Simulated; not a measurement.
**ZrS2: a closer look at a trial structure**

The task, for ZrS2: see how the gap depends on the functional.

Computed with an electronic-structure code (DFT PBE, scalar-relativistic, plane waves, PAW, unless a step names another level, unless a step's input says otherwise).

1 further run of the same task is left out (it didn't finish).

## (1) The system as given

The structure is trigonal, space group P-3m1 (No. 164). Conventional cell: a = 3.685 Å, b = 3.685 Å, c = 29.427 Å, α = 90.00°, β = 90.00°, γ = 120.00°. Zr (site symmetry -3m) has 6 S at 2.57 Å as nearest neighbours. Around S (site symmetry 3m) lie 3 Zr at 2.57 Å.

Coordinates:

```
CELL_PARAMETERS angstrom
3.68521 0.00000 0.00000
-1.84261 3.19149 0.00000
0.00000 0.00000 29.42706
ATOMIC_POSITIONS crystal
Zr 0.00000 0.00000 0.28756
S 0.66667 0.33333 0.23835
S 0.33333 0.66667 0.33677
```

It is the end of an earlier relaxation with the same method, from a generated guess; it needn't be the stable form of this composition. At a tolerance of 0.02 Å it has layer group p-3m1 (No. 72); it has 3.92 Å²/atom, an uncorrected energy of -1.56 eV/atom over the elements and, on its mesh, gap 1.20 eV.

It is a sheet, periodic along a and b, with vacuum along c; volumes and pressures of the box carry no meaning, and space groups named for it are those of the box.

## (2) Level of theory: r2SCAN

Contents of input.yaml:

```yaml
crystal:
  lattice:
    - [3.6852142813, 3.164e-07, 0.0]
    - [-1.8426074146, 3.1914890278, 0.0]
    - [0.0, 0.0, 29.42706188]
  atoms:
    - { symbol: Zr, position: [0.0, 0.0, 0.2875577335] }
    - { symbol: S, position: [0.6666666667, 0.3333333333, 0.2383473512] }
    - { symbol: S, position: [0.3333333333, 0.6666666667, 0.3367681157] }
  periodic: [true, true, false]
basis:
  ecutwfc: 500
kpoints:
  mp_grid: { grid: [12, 12, 1] }
  band_path:
    path:
      - [0.0, 0.0, 0.0]
      - [0.5, 0.0, 0.0]
      - [0.33333333, 0.33333333, 0.0]
      - [0.0, 0.0, 0.0]
    npoints: 14
hamiltonian:
  xc: r2scan
scf:
  occupations: { method: gaussian, width: 0.02 }
  n_extra_bands: 7
output:
  forces: true
  stress: true
  eigenvalues: true
  populations: true
  dos: { projected: true, de: 0.02, nscf_kmesh: { grid: [18, 18, 1] } }
  bader: true
  write_density: true
  write_potential: true
  elf: true
  volumetric_format: npy
```

Run with:

```bash
> dft run input.yaml --threads 1 --pin off --max-ram 2048MiB --backend cpu --events-out ev --progress --plain --runs-dir out
```

Output:

```text
Warning: RAYON_NUM_THREADS=1 ignored (pool sized by the plan → 1); use --threads N
scf.n_extra_bands = 7 over 12 filled bands (N_el = 24.0): the run solves 19 bands
Engine: dft, aarch64-unknown-linux-gnu
Pseudopotentials: kind: paw
Pseudopotential: Zr, paw, valence charge 12, recommended cutoff 500 eV (meta_gga), Zr.paw
Pseudopotential: S, paw, valence charge 6, recommended cutoff 500 eV (meta_gga), S.paw
Functional definition: r2SCAN
  parameter k0 = 0.174
  parameter k1 = 0.065
  parameter a1 = 4.9479
  exchange = r2scan_x(k0 = k0, k1 = k1, a1 = a1)
  correlation = r2scan_c
Crystal: 3 atoms, lattice volume = 346.101 Å³
Basis set: ecut = 500 eV, 8843 PW (Γ), exchange–correlation on 108×108×864 points (64 copies of the dense FFT grid, shifted against one another)
Bands: 19, of which v1, the nominal top of the filled ones, is band 12 counted from 1 (11 counted from 0)
Symmetry: 12 space group operations
Space group: P-3m1 (ITA 164), of the structure as read, at distance tolerance 7.0e-5 Å
k-points: 19 of 144
Non-local potential: Zr, projectors of the file, l = 0: 3, l = 1: 2, l = 2: 2, l = 3: 2
Non-local potential: S, projectors of the file, l = 0: 2, l = 1: 2, l = 2: 2
PAW form: soft (Blöchl's): semilocal exchange-correlation on the pseudo side does not see the compensation charge
PAW frozen core: Zr, regenerated for the run's functional (the file was generated under x = pbe(κ = 0.804, μ = 0.2195149727645171), c = pbe(β = 0.06672455060314922))
PAW frozen core: S, regenerated for the run's functional (the file was generated under x = pbe(κ = 0.804, μ = 0.2195149727645171), c = pbe(β = 0.06672455060314922))
PAW one-centre angular grid: Zr, 590 points (default); XC on 160 Gauss nodes
PAW one-centre angular grid: S, 302 points (default); XC on 160 Gauss nodes
Initial density: superposition of atomic densities (neutral atoms: chi_scale 0, normalization atom), corrected by the library's trained network
Initial wavefunctions: pseudopotential atomic-orbital guess
Functional: x = r2scan, c = r2scan; τ floored in thin density (d = 2e-4 eV/Å³)
SCF iter   1: F=—  HF=-6011.973424 eV  |F-HF|=—  |Δ(HF+E_count)|=         —  Δρ=3.28e-3  dr2=8.78e-2  dr2_τ=3.44e-2  ethr=1.77e-3  ⟨swp⟩=13.5  Hψ=3269  notcnv=0  defer=1
preconditioner: auto → none  [insulator: Δε(μ)=1.623 eV  Ē_g=9.884 eV  σ=0.020 eV  W_gap=1.00  n_scr=16 (ndim 8)  ℏωp=8.0 eV  f_vac=0.770  D(μ)=0.00/eV (n_scr^D=0)  ε∞_Penn≈1.7]
SCF iter   2: F=—  HF=-6012.008889 eV  |F-HF|=—  |Δ(HF+E_count)|=   3.55e-2  Δρ=2.90e-3  dr2=8.62e-2  dr2_τ=6.49e-3  ethr=3.66e-4  ⟨swp⟩=4.7  Hψ=1088  notcnv=0  defer=38
SCF iter   3: F=—  HF=-6011.992115 eV  |F-HF|=—  |Δ(HF+E_count)|=   1.68e-2  Δρ=1.13e-3  dr2=3.33e-3  dr2_τ=1.44e-4  ethr=3.59e-4  ⟨swp⟩=3.2  Hψ=598  notcnv=0  defer=38
SCF iter   4: F=—  HF=-6011.992571 eV  |F-HF|=—  |Δ(HF+E_count)|=   4.56e-4  Δρ=2.32e-4  dr2=1.15e-4  dr2_τ=2.21e-5  ethr=1.39e-5  ⟨swp⟩=3.3  Hψ=691  notcnv=0  defer=38
SCF iter   5: F=—  HF=-6011.992722 eV  |F-HF|=—  |Δ(HF+E_count)|=   1.51e-4  Δρ=5.11e-5  dr2=4.75e-6  dr2_τ=7.23e-7  ethr=4.80e-7  ⟨swp⟩=3.2  Hψ=750  notcnv=0  defer=38
SCF iter   6: F=—  HF=-6011.992814 eV  |F-HF|=—  |Δ(HF+E_count)|=   9.19e-5  Δρ=1.50e-5  dr2=1.14e-6  dr2_τ=9.14e-8  ethr=1.98e-8  ⟨swp⟩=3.4  Hψ=722  notcnv=0  defer=38
SCF iter   7: F=-6011.992814 eV  HF=-6011.992814 eV  |F-HF|=1.59e-8  |Δ(HF+E_count)|=   4.18e-8  Δρ=3.60e-6  dr2=5.99e-8  dr2_τ=4.20e-9  ethr=4.17e-10  ⟨swp⟩=25.5  Hψ=4332  notcnv=0
SCF 1 converged in 7 iterations: F = -6011.992814 eV  dr2 = 5.99e-8
NSCF: frozen V_eff on 43 k-points
NSCF: frozen V_eff on 37 k-points
WARN: The output density's exchange-correlation potential varies sharply where the density is thin. Do not read a vacuum level from v_tot or v_xc, or from such a field of the output density. On a cell that repeats whose density bears no net charge and no dipole along the vacuum's axis use v_es (v_loc + v_h of the components); under efield.dipole_correction with no amplitude use v_es + v_field, which holds any external_charges[].barrier, or the levels of the report's work_function block, which leave it out; under a non-zero efield.amplitude the vacuum is tilted and has no level; on a cell that repeats and bears such a dipole with no correction it is tilted too, and efield.dipole_correction with no amplitude gives each side of its ramp a level where efield: is served; in a cell that repeats whose density bears a net charge (total_charge, or a fill off its count) it is curved and has none; of a slab under crystal.periodic whose density bears no net charge use v_es, which has a level on each side, short of where the two are joined; of another it falls or rises all the way out and has none; of a slab beside external_charges read slab_vacuum_level instead, which it has where they leave it neutral. The grid or the basis barely resolves most such structure, and the values can differ between equally converged runs; as a rule a tighter scf.convergence.dr2_threshold does not remove it. Where the density itself ripples (under the LDA too) a higher basis.ecutwfc lessens it. The files hold the spikes' plane waves up to the density's cutoff. Files: v_tot_of_output_density and the like, and their columns of v_z.tsv (output.write_potential); v_xc_of_output_density and the like, and their columns of v_comp_z.tsv (output.write_potential_components). Measured: with its Gaussian average of σ = 0.25 Å subtracted twice, the exchange-correlation potential is over 0.1 eV at 698 of the grid points where the equally averaged density (valence and model cores) is under 1e-3 e/Å³, and 0.181 eV at the most among them, at an averaged density of 9.9e-4 e/Å³. The input density's (outcome.potential() and, of a run that writes arrays, v_tot and v_xc) is over 0.1 eV, so measured, at 526 points of its own thin density, 0.183 eV at the most. See output.write_potential in the manual, Limitations
SCF converged after 7 iterations
Free energy (F): -6011.992814 eV
Harris-Foulkes:  -6011.992814 eV  (|F-HF|=1.59e-8)
Internal energy: -6011.992814 eV  (E = F + TS)
E sigma→0 (E₀):  -6011.992814 eV
Fermi energy:    -6.033490 eV
--- Per-component energies (eV) ---
  E_band       = -505.105918
  E_kinetic    = 544.599419
  E_local      = -27660.170425  (includes V_loc(G=0)·N_el)
  E_nonlocal   = 133.436564
  E_hartree    = 13473.066083
  E_xc         = -339.871190
  E_vxc        = -400.942656  (∫ρ·V_xc dr)
  E_paw        = -4188.944511  (= ΣΔE_a)
  E_vpaw       = -89.673715  (= ΣTr[D̂ρ^β])
  E_aug_tail   = 0.000011  (compensation charges beyond the density's cutoff)
  E_vtau       = 21.504418  (kinetic-family band-sum trace: ∫τ·v_τ [+ j·A + Jᵃ·Aᵃ] dr)
  E_ewald      = 12026.275512
  E_core_change = -0.384275  (= ΣΔE_core)
  E_smearing   = -0.000000  (= −TS)
  E_closure    = -0.000000  (closes the sum)
  Σ components = -6011.992814   (vs F -6011.992814, Δ=0.00e0)
--- Forces (eV/Å), atoms counted from 1 ---
  atom   1  Zr     0.00000000     0.00000000     0.00000000
  atom   2  S      0.00000000    -0.00000000     0.11133177
  atom   3  S     -0.00000000     0.00000000    -0.11133177
  max |Σ_I F_I| component: 1.85e-17 eV/Å
--- 2D stress c σ (N/m, compression-positive) ---
       -0.060613       0.000000       0.000000
        0.000000      -0.060613       0.000000
        0.000000       0.000000       0.000000
  P = ½ c Tr σ = -0.0606 N/m
--- Band table (eV; the first three rows and the last of 19) ---
  k-point 0: bands = ["-57.3374", "-34.6787", "-34.5298", "-34.5298", "-19.6700", "-18.4790", "-10.4887", "-9.4947", "-9.4947", "-7.5835", "-6.7993", "-6.7993", "-4.7730", "-4.7730", "-3.7548", "-1.2051 (-1.2051°)", "-1.2051 (-1.2051°)", "-0.4021", "-0.0738"]
  k-point 1: bands = ["-57.3361", "-34.6748", "-34.5475", "-34.5335", "-19.5981", "-18.4918", "-10.4001", "-9.6353", "-9.4527", "-7.4246", "-7.2371", "-6.9874", "-4.7031", "-4.5350", "-3.6695", "-1.5307 (-1.5307°)", "-1.2591 (-1.2591°)", "-0.2109", "0.0923"]
  k-point 2: bands = ["-57.3327", "-34.6641", "-34.5955", "-34.5438", "-19.3985", "-18.5249", "-10.1656", "-9.8722", "-9.3488", "-8.1513", "-7.3450", "-7.1757", "-4.7373", "-4.0480", "-3.4342", "-1.9030", "-1.3398 (-1.3398°)", "0.2394", "0.4455"]
  k-point 18: bands = ["-57.3163", "-34.7067", "-34.7067", "-34.6121", "-18.4968", "-18.4968", "-10.0208", "-10.0208", "-9.8780", "-8.5919", "-8.5919", "-8.3408", "-4.0339", "-3.2451", "-3.2451", "-1.1351", "-1.1351", "2.5380", "2.9470"]
  ° read free of the cell's end (the report's vacuum.weakly_bound_levels)
--- Löwdin populations: 3 sites ---
  site symbol       q [e]
     0     Zr     11.0851
     1      S      6.3863
     2      S      6.3863
  spilling = 0.005926 (of n_electrons = 24.000000)
--- Bader charges: 3 sites ---
  site symbol  charge [e]  shift [e]
     0     Zr      2.2029     0.0012
     1      S     -1.1015     0.0006
     2      S     -1.1014     0.0006
  estimated error of the sums over rays = 7.4e-4 e
```

It took 95 s on 1 thread of Arm Neoverse V1, shared host; peak memory 1.2 GiB.

By site:

```tsv
atom	Löwdin electrons	Bader charge (e)	Bader volume (Å³)
Zr1	11.09	+2.20	12.3
S2	6.39	-1.10	30.8
S3	6.39	-1.10	30.8
```

From bands.tsv, the levels nearest the gap at the path's corners, in eV from the valence-band top:

| point | band 9 | band 10 | band 11 | band 12 | band 13 | band 14 | band 15 | band 16 |
| --- | --- | --- | --- | --- | --- | --- | --- | --- |
| Γ | -2.69 | -0.78 | 0.00 | 0.00 | 2.03 | 2.03 | 3.04 | 5.59 |
| M | -2.45 | -2.19 | -1.13 | -0.96 | 1.53 | 3.75 | 4.06 | 5.95 |
| K | -3.08 | -1.79 | -1.79 | -1.54 | 2.77 | 3.55 | 3.55 | 5.66 |
| Γ | -2.69 | -0.78 | 0.00 | 0.00 | 2.03 | 2.03 | 3.04 | 5.59 |

Highest filled and lowest empty level along the path:

```
distance (1/Å)  highest filled (eV)  lowest empty (eV)
          0.00                 0.00               2.03
          0.28                -0.43               2.09
          0.56                -0.52               1.81
          0.84                -0.97               1.57
          1.07                -1.06               1.61
          1.23                -1.17               2.07
          1.39                -1.34               2.56
          1.55                -1.54               2.77
          1.88                -0.95               2.61
          2.20                -0.34               2.48
          2.53                -0.20               2.14
```

Counts of states by energy window (eV from the valence-band top), total and by projection:

```
from  to  total  Zr 4d  S 3p
  -4  -3   3.08   0.72  2.09
  -3  -2   4.00   1.02  2.80
  -2  -1   2.74   0.32  2.28
  -1   0   1.96   0.11  1.80
   0   1   0.00   0.00  0.00
   1   2   0.64   0.47  0.12
   2   3   1.92   1.52  0.32
   3   4   3.23   2.61  0.51
   4   5   0.57   0.37  0.12
   5   6   2.62   1.41  0.84
   6   7   1.28   0.54  0.26
```

A further 12 or so states lie below the table's range.

Density in a lattice plane of the grid's cell (edges 3.69 and 29.43 Å, at 0.000 of the third edge), which holds Zr.

Ten even steps from '0' (0.00 e/Å³) to '9' (3.88 e/Å³):
```
000000
000000
000000
000000
000000
000000
000000
000000
000000
000000
000000
000000
000000
950005
000000
000000
000000
000000
000000
000000
```
Columns run along the first of these edges and rows up along the second, over one cell in 6 and 20 even steps from the bottom left corner. Atoms in the plane (fractional): Zr at (0.00, 0.29).

ELF in the same plane.

Ten even steps from ' ' (0.00) to '@' (0.78):
```
            
            
            
            
            
            
            
            
            
            
            
      ..    
  ::@@@@%%::
**@@..==..@@
....%%@@%%..
    ++##++  
            
            
            
            
```
Columns run along the first of these edges and rows up along the second, over one cell in 6 and 20 even steps from the bottom left corner. Atoms in the plane (fractional): Zr at (0.00, 0.29).

Both are smooth fields of the valence electrons: close to the nuclei they are not physical.

Maxima of ELF outside the ion cores: 0.92 beside S, off the lines to its neighbours, 0.9 Å from S; 0.88 in the shell around S, 0.8 Å from S.

[end of part 1 of 2]
